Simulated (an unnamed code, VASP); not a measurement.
# One calculation of RbH, two programs

```
Rb H
1.0
     3.63300    0.00000    0.00000
     0.00000    3.56842    0.00000
     0.00000    0.00000    3.56842
Rb H
1 1
Direct
  0.00000 0.00000 0.00000
  0.50000 0.50000 0.50000
```

Change from the starting cell: uniaxial_x strain +1.8%.

Alike in both runs: task single point; functional PBE; k mesh 8 × 8 × 8; occupations fermi-dirac, width 0.02 eV; no spin polarisation.

|  | VASP | unnamed code |
| --- | --- | --- |
| version | VASP 6.6.1 | unnamed code |
| potentials or method | VASP PAW PBE potentials, release 64 (Rb_sv, H) | plane waves, PAW |
| plane-wave cutoff (eV) | 520 | 420 |
| valence electrons in the cell | 10 | 10 |

|  | VASP | unnamed code | unnamed code less VASP |
| --- | --- | --- | --- |
| gap on the k mesh at the Fermi level (eV) | 2.28 | 2.29 | +0.008 |
| pressure (GPa) | 0.4 | 0.4 | -0.01 |
| largest component of the traceless stress (GPa) | 0.61 | 0.60 | -0.003 |

A k mesh can miss the band edges.

Time and hardware:

|  | VASP | unnamed code |
| --- | --- | --- |
| wall time | not given | 4.5 s |
| run on | 1 core | 4 threads |
| processor | Intel Xeon 6975P-C (Granite Rapids) | not recorded |
| launch command | `mpirun -np 1 vasp_std > vasp.out` | `dft run input.yaml --threads 4 --pin off --max-ram 3686MiB --backend cpu --events-out ev --progress --plain --runs-dir out` |

Each time is that of a single run on a shared host, so it is rough. A run may also have computed things that aren't shown. The unnamed code was a development build.
